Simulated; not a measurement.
Kick test of a cell of LiBH₄

It was reached by relaxing an invented guess, and it needn't be the stable form of this composition.

Computed with DFT PBE, scalar-relativistic, plane waves, PAW. Plane waves to 420 eV, a k mesh through Γ of 4×6×4 on the computed 24-atom cell and Gaussian smearing (0.02 eV); no spin polarisation.

The cell below (24 atoms, space group Pnma (No. 62)) is relaxed within its symmetry.

```
Li B H
1.0
     7.46181    0.00000    0.00000
     0.00000    4.39060    0.00000
     0.00000    0.00000    6.52129
Li B H
4 4 16
Direct
  0.65446 0.25000 0.11162
  0.84554 0.75000 0.61162
  0.15446 0.25000 0.38838
  0.34554 0.75000 0.88838
  0.31950 0.25000 0.08475
  0.18050 0.75000 0.58475
  0.81950 0.25000 0.41525
  0.68050 0.75000 0.91525
  0.41207 0.25000 0.24050
  0.72210 0.47454 0.41250
  0.58735 0.75000 0.06970
  0.77790 0.97454 0.91250
  0.08793 0.75000 0.74050
  0.72210 0.02546 0.41250
  0.91265 0.25000 0.56970
  0.77790 0.52546 0.91250
  0.22210 0.02546 0.08750
  0.27790 0.52546 0.58750
  0.08735 0.75000 0.43030
  0.91207 0.25000 0.25950
  0.41265 0.25000 0.93030
  0.22210 0.47454 0.08750
  0.27790 0.97454 0.58750
  0.58793 0.75000 0.75950
```

For the test it was strained at random (σ = 1.5 % a component), the atoms were moved at random (σ = 0.10 Å), and all was relaxed again on a coarse 4×2×2 mesh (in the run’s order of axes) with 0.10 eV smearing, with no symmetry imposed.

Question: Is the structure stable against such a distortion?

Answer: It returns, within 1 meV/atom of the unmoved cell on that mesh and with the same symmetry when read at 0.1 Å (P1 at 0.01 Å, so small strains and shifts remain). So it is stable against the distortions that fit this cell and that this random move excites. Modes that don't fit the cell aren't tested.

Wall times with 24 atoms in the input, where recorded: PBE single point, 5.1 s; PBE cell relaxation (2 runs), 39 s to 2.7 min each. They ran on one thread of Intel Xeon Platinum 8175M (Skylake/Cascade Lake). Launch command: `dft run input.yaml --threads 1 --pin off --max-ram 2560MiB --backend cpu --events-out ev --progress --plain --runs-dir out`. The times give a sense of scale, and aren't a controlled comparison. The hosts were shared, and the program was a development build.
